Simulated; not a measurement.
# Structure search: one Zn2GeN candidate

These are results of DFT PBE, scalar-relativistic, plane waves, PAW, not measurements. Cutoff 420 eV, Gaussian smearing, Γ-centred meshes. Cell and atoms relax first on a coarse mesh and then on a finer one. In between, the cell is made exact in the group found at 0.06 Å. In metals the finer mesh still leaves noise of several meV/atom or more. The steps can't lower the symmetry of their start. No spin polarisation.

Recipe of this trial structure of Zn2GeN: random cell by space group and Wyckoff sites (Cmmm, No. 65). Its size is a rough estimate.

```xyz
4
Lattice="1.9722 -2.8125 0.0000 1.9722 2.8125 0.0000 0.0000 0.0000 6.2673" Properties=species:S:1:pos:R:3 pbc="T T T"
Zn    1.9722    0.0000    1.6585
Zn    1.9722    0.0000    4.6088
Ge    0.0000    0.0000    3.1337
N     1.9722    0.0000    3.1337
```

The zero of energy is the elements' standard structures at the same level (N₂ as a molecule); no fitted shifts are applied.

Problem. Describe the relaxed structure.

Solution. The symmetry goes from Cmmm (No. 65) to P4/mmm (No. 123). The volume per atom grows by 0.6 %, from 17.4 to 17.5 Å³. The shortest distance goes from 1.48 Å (Zn–N) to 1.92 Å (Zn–N). The energy falls by about 2.1 eV/atom (the start's value is from the coarse mesh). Conventional cell: a = 3.375 Å, c = 6.140 Å. Zn has 1 N at 1.92 Å and 1 Zn at 2.31 Å; around Ge lie 4 N at 2.39 Å; N is surrounded by 2 Zn at 1.92 Å and 4 Ge at 2.39 Å.

```cif
data_structure
_symmetry_space_group_name_H-M 'P 1'
_symmetry_Int_Tables_number 1
_cell_length_a 3.3754
_cell_length_b 3.3754
_cell_length_c 6.1403
_cell_angle_alpha 90.000
_cell_angle_beta 90.000
_cell_angle_gamma 90.000
_cell_volume 69.96
loop_
_atom_site_label
_atom_site_type_symbol
_atom_site_fract_x
_atom_site_fract_y
_atom_site_fract_z
_atom_site_occupancy
Zn1 Zn 0.50000 0.50000 0.18781 1
Zn2 Zn 0.50000 0.50000 0.81219 1
Ge1 Ge 0.00000 0.00000 0.50000 1
N1 N 0.50000 0.50000 0.50000 1
```

Problem. How does it come out in energy, and is it a metal?

Solution. The formation energy is +0.57 eV/atom and the gap on the 14×14×8 mesh of the 4-atom cell is 0 eV (a metal).

The separate elements lie lower, so it is unstable against them.

The last run used Gaussian smearing of 0.10 eV. The end has Cmmm (No. 65) at a tolerance of 0.01 Å; the cell shown is made exact in the group found at 0.05 Å. An odd number of electrons in the primitive cell allows no gap without spin; a larger cell or a magnetic state could open one. A structure relaxed within its symmetry needn't be a true minimum. In all, the 3 runs took 5.8 min on 1 thread of Arm Neoverse V1, on a shared host. Another cell of Zn2GeN relaxed alike, in R-3m, lies 268 meV/atom lower, so this cell isn't the stable form at this level.
